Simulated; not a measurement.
Free-standing sheet of GdTeCl, relaxed with PBE+U+D3(BJ):

```
CELL_PARAMETERS angstrom
4.07058 0.00000 0.00000
-2.03529 3.52523 0.00000
0.00000 0.00000 32.00000
ATOMIC_POSITIONS crystal
Gd 0.00000 0.00000 0.49872
Te 0.33333 0.66667 0.55673
Cl 0.33333 0.66667 0.44455
```

All runs: unnamed code, plane waves and PAW. First level: PBE+U+D3(BJ), scalar-relativistic. Settings: cutoff 420 eV, Γ-centred mesh 9×9×1 on the computed 3-atom cell, Gaussian smearing of 0.02 eV; U_eff Gd 6.00 eV on the f shells (Löwdin-orthogonalised atomic orbitals); collinear spin with starting moments 7.7 0.0 0.0 μB. No periodic images along c.

* Band gap on the sampled k points: 1.03 eV
* Least direct gap: 1.34 eV
* Ionisation potential from the Kohn-Sham band edge: 5.90 eV (top face), 5.23 eV (bottom face)
* Electron affinity from the Kohn-Sham band edge: 4.87 eV (top face), 4.20 eV (bottom face)
* Nature of the gap: between opposite spins; within one spin it is 1.19 eV (up) and 1.52 eV (down) at most
* Moment: 7.00 μB per cell

Q: What does PBE+U+D3(BJ) with spin-orbit coupling give at the same atoms (9×9×1 mesh, 420 eV, moments along c)?

A: Band gap on the sampled k points 0.85 eV; least direct gap 1.31 eV; ionisation potential from the Kohn-Sham band edge 5.70 eV (top face), 5.05 eV (bottom face); electron affinity from the Kohn-Sham band edge 4.84 eV (top face), 4.19 eV (bottom face).

The easy axis wasn't searched, and levels with spin-orbit coupling depend on the moments' direction.

The sheet is a generated trial structure of the 1H type, which may not exist.

Spin-orbit coupling narrows the gap by 0.17 eV: against the vacuum the valence top moves by +0.20 eV and the conduction bottom by +0.03 eV.

Wall times with 3 atoms in the input: PBE+U+D3(BJ) single point, 57 s; PBE+U+D3(BJ) single point with spin-orbit coupling, 2.9 min. They ran on 4 threads of Arm Neoverse V2. Launch command: `dft run input.yaml --threads 4 --pin off --max-ram 10240MiB --backend cpu --events-out ev --progress --plain --runs-dir out`. Each time covers all that its run computed. The hosts were shared with other jobs. The program was a development build.
